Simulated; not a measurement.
Theory: DFT PBE, scalar-relativistic, plane waves, PAW. All cells share a 420 eV cutoff and Γ-centred k meshes spaced at most about 0.3 Å⁻¹ (about 0.25 or finer for metals, 2π included). No spin polarisation.

Temperature and zero-point effects are left out.

Compare these two cells of PdPtSe4, each relaxed at this level.

A.

```cif
data_structure
_symmetry_space_group_name_H-M 'P2_1/c'
_symmetry_Int_Tables_number 14
_cell_length_a 5.7590
_cell_length_b 5.9199
_cell_length_c 9.1531
_cell_angle_alpha 90.000
_cell_angle_beta 90.583
_cell_angle_gamma 90.000
_cell_volume 312.04
loop_
_atom_site_label
_atom_site_type_symbol
_atom_site_symmetry_multiplicity
_atom_site_Wyckoff_symbol
_atom_site_fract_x
_atom_site_fract_y
_atom_site_fract_z
_atom_site_occupancy
Pd1 Pd 2 d 0.50000 0.00000 0.50000 1
Pt1 Pt 2 a 0.00000 0.50000 0.50000 1
Se1 Se 4 e 0.38784 0.87996 0.08082 1
Se2 Se 4 e 0.88817 0.62162 0.91849 1
```

B.

```cif
data_structure
_symmetry_space_group_name_H-M 'P-3m1'
_symmetry_Int_Tables_number 164
_cell_length_a 3.7932
_cell_length_b 3.7932
_cell_length_c 10.3054
_cell_angle_alpha 90.000
_cell_angle_beta 90.000
_cell_angle_gamma 120.000
_cell_volume 128.41
loop_
_atom_site_label
_atom_site_type_symbol
_atom_site_symmetry_multiplicity
_atom_site_Wyckoff_symbol
_atom_site_fract_x
_atom_site_fract_y
_atom_site_fract_z
_atom_site_occupancy
Pd1 Pd 1 b 0.00000 0.00000 0.50000 1
Pt1 Pt 1 a 0.00000 0.00000 0.00000 1
Se1 Se 2 d 0.33333 0.66667 0.12518 1
Se2 Se 2 d 0.33333 0.66667 0.62470 1
```

Question: Which would you expect to be lower, and how large is the difference?

Answer: B is lower, by 34 meV/atom. A has space group P2_1/c (No. 14), 26.0 Å³/atom and a gap of 0.98 eV on its mesh; B has space group P-3m1 (No. 164), 21.4 Å³/atom and no gap. Counting Se atoms around Pd and Pt (those within 1.25 times the shortest such distance or 1.15 times the sum of covalent radii, 1.27 where that leaves under three), A has Pd 4, Pt 4 and B has Pd 6, Pt 6. A holds Se–Se pairs (shortest 2.43 Å); in B the shortest Se–Se distance is 3.38 Å. In A, Pd has 4 Se at 2.46–2.47 Å; Pt is surrounded by 4 Se at 2.45 Å; around Se on its first site lie 1 Se at 2.43 Å, 1 Pt at 2.45 Å and 1 Pd at 2.46 Å; 1 more site not described. In B, around Pd lie 6 Se at 2.54 Å; Pt has 6 Se at 2.54 Å; Se on its first site is surrounded by 3 Pt at 2.54 Å; 1 more site not described. Both come from invented guesses.

Weakly bound directions are ill-defined at this level, which has no dispersion term (P2_1/c, P-3m1), and this can change margins and order among such cells. These runs have no spin–orbit coupling, which can matter for Pt. Kohn–Sham gaps at this level usually fall short of measured ones. Cells relaxed within their symmetry can be saddle points.
